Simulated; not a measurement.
TePt:

```
Pt Te
1.0
     3.95488    0.00000    0.00000
    -1.97744    3.42502    0.00000
     0.00000    0.00000    3.85976
Pt Te
1 1
Direct
  0.00000 0.00000 0.00000
  0.66667 0.33333 0.50000
```

Measurements of this composition are mostly on another form, of space group No. 166.

| Quantity | Value |
| --- | --- |
| Program | unnamed code |
| Task | relaxation of cell and atoms |
| Functional | r2SCAN |
| Potentials or basis | built-in PAW |
| Cutoff | 500 eV (not typed: the program's choice for these potentials) |
| k mesh | 8 × 8 × 7 |
| Occupations | fermi-dirac, width 0.05 eV |
| Spin | no spin polarisation |

At the start: volume 26.14 Å³/atom.

Q: How do energy, volume and symmetry change on relaxing?

A: It ends after 7 steps and the volume is 22.20 Å³/atom (-15.1 %); space group P-6m2 (No. 187, to 0.05 Å).

Step by step:
| step | energy change (eV) | largest force (eV/Å) | volume (Å³) |
| --- | --- | --- | --- |
| 1 | 0.0000 | 0.0000 | 52.28 |
| 2 | -0.3780 | 0.0000 | 46.50 |
| 3 | -0.4225 | 0.0000 | 43.09 |
| 4 | -0.4355 | 0.0000 | 44.42 |
| 5 | -0.4359 | 0.0000 | 44.39 |
| 6 | -0.4360 | 0.0000 | 44.40 |
| 7 | -0.4349 | 0.0000 | 44.40 |

Final structure:
```yaml
crystal:
  lattice:
    - [3.83972, 0.00000, 0.00000]
    - [-1.91986, 3.32529, 0.00000]
    - [0.00000, 0.00000, 3.47711]
  atoms:
    - { symbol: Pt, position: [0.00000, 0.00000, 0.00000] }
    - { symbol: Te, position: [0.66667, 0.33333, 0.50000] }
```

Caveat: the volume moved by over 15 %; the plane-wave basis is chosen anew once the cell has moved, so the energies of steps on either side of that aren't comparable; the PAW data sets come from PBE, with cores solved anew for the run's functional, which leaves a small shift of forces and pressure.

Cost: the r2SCAN cell relaxation behind this (2 atoms in its input) took 42 s (wall time) on 2 threads of Arm Neoverse V2, with a peak memory of 0.5 GiB. Launch command: `dft run input.yaml --threads 2 --pin off --max-ram 5632MiB --backend cpu --events-out ev --progress --plain --runs-dir out`. The host was shared, so the time is rough. The program was a development build.
